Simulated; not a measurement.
Level of theory: DFT PBE, scalar-relativistic, plane waves, PAW. All cells share a 420 eV cutoff and Γ-centred k meshes spaced at most about 0.3 Å⁻¹ (about 0.25 or finer for metals, 2π included). No spin polarisation.

Each guess is relaxed in cell and atoms at zero pressure, on a coarse mesh first where it starts far from rest and then on a converged one. The steps can't lower the symmetry of the start, but it can rise. Energies are static (0 K, no zero-point motion).

Two unrelaxed guesses for SnGe3Te4:

A.

```
Sn Ge Te
1.0
     6.08222   -4.19246    0.00000
     6.08222    4.19246    0.00000
    -0.30250    0.00000    4.39604
Sn Ge Te
1 3 4
Cartesian
  11.9612 0.0000 2.2664
  9.0713 -2.0962 0.0684
  5.8789 0.0000 2.2664
  9.0713 2.0962 0.0684
  5.9722 -2.0962 4.1430
  9.1645 0.0000 1.9450
  3.0823 0.0000 1.9450
  5.9722 2.0962 4.1430
```

B.

```
Sn Ge Te
1.0
     6.07493    0.00000    0.00000
     0.00000    6.07493    0.00000
     0.00000    0.00000    6.07493
Sn Ge Te
1 3 4
Cartesian
  0.0000 0.0000 0.0000
  3.0375 0.0000 3.0375
  3.0375 3.0375 0.0000
  0.0000 3.0375 3.0375
  0.0000 3.0375 0.0000
  3.0375 3.0375 3.0375
  0.0000 0.0000 3.0375
  3.0375 0.0000 0.0000
```

Question: Where do they end, and which end is lower?

Answer: A ends lower, by 30 meV/atom. A: Cm at 28.0 Å³/atom → Cm at 29.6 Å³/atom; B: Pm-3m at 28.0 Å³/atom → Pm-3m at 28.8 Å³/atom. Counting Te atoms around Ge and Sn (those within 1.25 times the shortest such distance or 1.15 times the sum of covalent radii, 1.27 where that leaves under three; a plus sign parts nearer from farther groups; the shortest distance is added where it exceeds 1.18 times the sum of covalent radii), the end of A has Sn 6, Ge 3+3 and the end of B has Sn 6, Ge 6 from 3.1 Å. End of A. Conventional cell: a = 12.381 Å, b = 8.609 Å, c = 4.442 Å, β = 92.6°. Around Sn lie 3 Te at 3.04–3.05 Å and 3 Te at 3.29 Å; Ge on a site of symmetry 1 has 3 Te at 2.85–2.88 Å and 3 Te at 3.32–3.37 Å; around Te on a site of symmetry 1 lie 2 Ge at 2.85–2.87 Å, 1 Sn at 3.04 Å, 2 Ge at 3.20–3.37 Å and 1 Sn at 3.29 Å; 3 more sites not described. End of B. Conventional cell: a = 6.127 Å. Sn is surrounded by 6 Te at 3.06 Å; around Ge lie 6 Te at 3.06 Å; around Te on a site of symmetry 4/mmm lie 2 Sn at 3.06 Å and 4 Ge at 3.06 Å; 1 more site not described.

Ends held by symmetry can be saddle points. Neither end is the lowest form computed: that has Sn and Ge ordered on rock salt sites, space group R3m (No. 160) and lies 1 meV/atom below the better end. For metals, differences of a few meV/atom aren't resolved. Spin–orbit coupling, which can matter for Te, is left out. Some candidate types were left out of the draw beforehand, so a known form may be missing.
